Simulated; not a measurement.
**TiRh3: from a trial structure to a relaxed crystal**

All numbers below come from DFT PBE, scalar-relativistic, plane waves, PAW. Cutoff 420 eV, Γ-centred k mesh, Gaussian smearing, no spin polarisation in the final step.

The start puts TiRh3 on the AlF3 structure type (R-3c, No. 167), with Ti in place of Al, Rh in place of F, at a guessed volume.

```
Ti Rh
1.0
     2.71937    1.57003    4.57638
    -2.71937    1.57003    4.57638
     0.00000   -3.14006    4.57638
Ti Rh
2 6
Cartesian
  0.0000 0.0000 6.8646
  0.0000 0.0000 0.0000
  -0.3943 -1.5700 5.7205
  1.5568 0.4435 5.7205
  -1.1625 1.1265 5.7205
  0.3943 1.5700 8.0087
  -1.5568 -0.4435 8.0087
  1.1625 -1.1265 8.0087
```

Cell and atoms relax at zero pressure; the relaxation can't lower the symmetry of the start. After a coarse first stage the cell is made exact in the group found at 0.06 Å.

The zero of energy is the elements' standard structures at the same level; no fitted shifts are applied.

Task: Which crystal results?

Result: It keeps R-3c (No. 167), but not the shape of the type it started on. Conventional cell: a = 6.943 Å, c = 8.565 Å. Ti is coordinated by 12 Rh at 2.70–2.81 Å; Rh is coordinated by 2 Rh at 2.47 Å, 4 Ti at 2.70–2.81 Å, 2 Rh at 2.84 Å and 6 Rh at 3.07–3.08 Å.

```xyz
8
Lattice="3.4713 2.0041 2.8550 -3.4713 2.0041 2.8550 0.0000 -4.0083 2.8550" Properties=species:S:1:pos:R:3 pbc="T T T"
Ti    0.0000    0.0000    4.2825
Ti    0.0000    0.0000    0.0000
Rh    1.6415    0.0000    6.4238
Rh   -0.8208    1.4216    6.4238
Rh   -0.8208   -1.4216    6.4238
Rh   -1.6415    0.0000    2.1413
Rh    0.8208   -1.4216    2.1413
Rh    0.8208    1.4216    2.1413
```

Task: What are its volume, energy, density and gap?

Result: The volume per atom is 14.90 Å³ and the density is 9.94 g/cm³. The energy over the elements is -0.26 eV/atom and the gap on the 12×12×12 mesh is 0 eV (a metal).

The final run used a 12×12×12 mesh on its 8-atom cell and 0.10 eV smearing. For metals, differences of a few meV/atom aren't resolved. Symmetry constrained the relaxation, so the result can be a saddle point. The steps took roughly 19 core-minutes in all.